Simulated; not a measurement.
## Ag started midway between two neighbours in cubic perovskite NaTaO3, 41 atoms, charge +1

All numbers below come from DFT, PBEsol, PAW, plane waves.

Command:

```sh
dft run in.yaml --threads 7 --pin off --max-ram 13300MiB --runs-dir r --events-out ev --progress --plain
```

The input less its lattice and atoms:

```yaml
crystal:
  symmetry: { detect: false }
kpoints:
  mp_grid: { grid: [1, 1, 1], shift: [0.25, 0.25, 0.25] }
hamiltonian:
  xc: pbesol
total_charge: 1
scf:
  occupations: { method: fermi_dirac, width: 0.01 }
relax:
  f_tol: 0.03
  max_steps: 80
  escape_saddle: false
  adjacent_minimum: "off"
output:
  forces: true
  eigenvalues: true
  populations: true
  charged_corrections: { epsilon: 50 }
```

Start:

```
Na Ta O Ag
1.0
     7.89021    0.00000    0.00000
     0.00000    7.89021    0.00000
     0.00000    0.00000    7.89021
Na Ta O Ag
8 8 24 1
Direct
  0.00278 0.00123 0.00421
  0.99762 0.00075 0.50324
  0.99836 0.50228 0.00201
  0.00405 0.49980 0.49876
  0.49663 0.99816 0.99911
  0.50192 0.99823 0.50333
  0.49854 0.49678 0.00338
  0.59480 0.58583 0.50244
  0.24890 0.24747 0.25053
  0.24793 0.24793 0.75045
  0.24822 0.75527 0.24904
  0.25008 0.74909 0.74562
  0.74713 0.25569 0.24978
  0.75023 0.25151 0.75245
  0.75135 0.74892 0.25367
  0.75124 0.74753 0.74904
  0.24629 0.24915 0.99858
  0.16031 0.16378 0.49830
  0.25118 0.74951 0.00023
  0.25033 0.74901 0.50471
  0.75210 0.25419 0.00417
  0.74864 0.25168 0.50156
  0.75042 0.75334 0.00245
  0.74979 0.74994 0.49622
  0.99933 0.25251 0.24908
  0.99895 0.24607 0.74958
  0.00073 0.74999 0.24720
  0.99638 0.74637 0.74997
  0.50028 0.24844 0.25142
  0.49933 0.25005 0.75349
  0.49609 0.75288 0.24761
  0.50179 0.74999 0.74824
  0.25099 0.99641 0.24917
  0.24967 0.99938 0.74780
  0.25489 0.49933 0.25374
  0.25142 0.50055 0.75247
  0.74778 0.99904 0.25654
  0.75048 0.99990 0.75171
  0.74871 0.49954 0.24778
  0.74784 0.49532 0.74832
  0.37411 0.37571 0.50001
```

Steps:

```tsv
step	energy less the first (eV)	largest force component (eV/Å)
start	0.000	5.661
1	-2.812	2.658
2	-3.879	0.770
3	-4.460	0.275
4	-4.752	0.372
5	-5.004	0.454
6	-5.199	0.302
7	-5.355	0.121
8	-5.363	0.410
9	-5.391	0.042
10	-5.391	0.017
```

A structure on the way, about -3.88 eV from the start:

```
Na Ta O Ag
1.0
     7.89021    0.00000    0.00000
     0.00000    7.89021    0.00000
     0.00000    0.00000    7.89021
Na Ta O Ag
8 8 24 1
Direct
  0.98987 0.98972 0.00071
  0.00049 0.00385 0.50379
  0.99101 0.50333 0.00100
  0.99357 0.51205 0.49905
  0.50117 0.99461 0.99957
  0.50923 0.99454 0.50091
  0.50101 0.49782 0.00221
  0.59517 0.58519 0.50305
  0.23105 0.23429 0.24495
  0.23274 0.23082 0.75965
  0.25786 0.74414 0.24601
  0.25747 0.74018 0.74751
  0.74030 0.25850 0.24889
  0.74189 0.25724 0.75060
  0.76137 0.76320 0.24887
  0.76154 0.76139 0.75744
  0.23807 0.23843 0.00125
  0.18991 0.19003 0.49847
  0.25809 0.72824 0.99976
  0.25456 0.74727 0.50066
  0.72966 0.25714 0.00061
  0.74710 0.25769 0.50056
  0.75614 0.75810 0.00151
  0.76903 0.76719 0.50056
  0.98741 0.25353 0.23259
  0.98824 0.25044 0.76614
  0.00845 0.74715 0.24570
  0.00707 0.74761 0.75396
  0.48639 0.24442 0.25552
  0.48672 0.24466 0.74636
  0.50801 0.75001 0.25380
  0.50873 0.74883 0.74614
  0.25143 0.98788 0.23225
  0.25191 0.98686 0.76666
  0.24819 0.48599 0.25785
  0.24598 0.48607 0.74679
  0.75085 0.00820 0.24960
  0.74928 0.00754 0.75255
  0.74710 0.50850 0.25321
  0.74860 0.50770 0.74860
  0.38495 0.38820 0.50213
```

End:

```
Na Ta O Ag
1.0
     7.89021    0.00000    0.00000
     0.00000    7.89021    0.00000
     0.00000    0.00000    7.89021
Na Ta O Ag
8 8 24 1
Direct
  0.01844 0.99686 0.00066
  0.99919 0.99860 0.50881
  0.99955 0.50513 0.00249
  0.99493 0.50264 0.50631
  0.49946 0.00048 0.00434
  0.50339 0.00529 0.50230
  0.50364 0.49839 0.00920
  0.64925 0.49688 0.50068
  0.25076 0.24751 0.25146
  0.25166 0.24716 0.75547
  0.25178 0.75154 0.25101
  0.25196 0.75064 0.75450
  0.75682 0.24466 0.24851
  0.75412 0.24500 0.75749
  0.75422 0.75371 0.24881
  0.75132 0.75307 0.75689
  0.27732 0.24284 0.99913
  0.20500 0.23250 0.49863
  0.27680 0.74692 0.99951
  0.20294 0.75825 0.49942
  0.70936 0.24628 0.99953
  0.77812 0.24243 0.49876
  0.70896 0.74326 0.99961
  0.77935 0.74816 0.49879
  0.99478 0.20997 0.21395
  0.99421 0.20956 0.78122
  0.99420 0.77741 0.21346
  0.99342 0.77839 0.78242
  0.49330 0.27705 0.28081
  0.49343 0.27773 0.71471
  0.49344 0.71074 0.28167
  0.49355 0.71068 0.71450
  0.27748 0.99521 0.24575
  0.27685 0.99560 0.75183
  0.20457 0.49472 0.23710
  0.20273 0.49554 0.76136
  0.70920 0.99564 0.25054
  0.70907 0.99572 0.74692
  0.77809 0.49488 0.24616
  0.77919 0.49488 0.75223
  0.35171 0.49666 0.50046
```

The calculation finished and met its thresholds.

Time: 41 s of wall time on 7 threads of a Neoverse-V2 processor, on a host shared with other runs; peak host memory 1.1 GiB.

Question: How much energy did the relaxation gain, and which atom moved most?

Answer: 5.39 eV in 10 steps, from a start with small random displacements (neighbours that lie too close to an added atom are first pushed off) (the gain also holds any tilting of the ideal host); atom 41 (Ag) moved 0.97 Å, the median atom 0.24 Å (drift of the whole cell removed).

The one k point has no symmetry partners, which can distort the end along one axis.
